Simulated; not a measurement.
## Mg2Zn3Te5: rattling a relaxed structure

It was reached by relaxing an invented guess, and it needn't be the stable form of this composition.

The calculation used an electronic-structure code, DFT PBE, scalar-relativistic, plane waves, PAW. Plane waves to 420 eV, a k mesh through Γ of 6×6×6 on the computed 10-atom cell and Gaussian smearing (0.02 eV); no spin polarisation.

The cell below (10 atoms, space group R3m (No. 160)) is relaxed within its symmetry.

```
CELL_PARAMETERS angstrom
2.22658 1.28552 18.30380
-2.22658 1.28552 18.30380
0.00000 -2.57103 18.30380
ATOMIC_POSITIONS crystal
Mg 0.60205 0.60205 0.60205
Mg 0.19850 0.19850 0.19850
Zn 0.00245 0.00245 0.00245
Zn 0.79759 0.79759 0.79759
Zn 0.39999 0.39999 0.39999
Te 0.65342 0.65342 0.65342
Te 0.24972 0.24972 0.24972
Te 0.84636 0.84636 0.84636
Te 0.44876 0.44876 0.44876
Te 0.05116 0.05116 0.05116
```

For the test it was strained at random (σ = 1.5 % a component), the atoms were moved at random (σ = 0.10 Å), and all was relaxed again on a coarse 4×4×4 mesh (in the run’s order of axes) with 0.10 eV smearing, with no symmetry imposed.

Spin–orbit coupling, which can matter for Te, is left out.

Q: What happens?

A: It returns, within 1 meV/atom of the unmoved cell on that mesh and with the same symmetry when read at 0.1 Å (P1 at 0.01 Å, so small strains and shifts remain). So it is stable against the distortions that fit this cell and that this random move excites. Modes that don't fit the cell aren't tested.

Wall times with 10 atoms in the input, where recorded: PBE single point, 13 s; PBE cell relaxation (2 runs), 3 to 3.6 min each. They ran on 4 threads of Intel Xeon at 2.5 GHz (Skylake/Cascade Lake). Launch command: `dft run input.yaml --threads 4 --pin off --max-ram 8192MiB --backend cpu --events-out ev --progress --plain --runs-dir out`. This isn't a like-for-like benchmark. The hosts were shared, so the times are rough. The program was a development build.
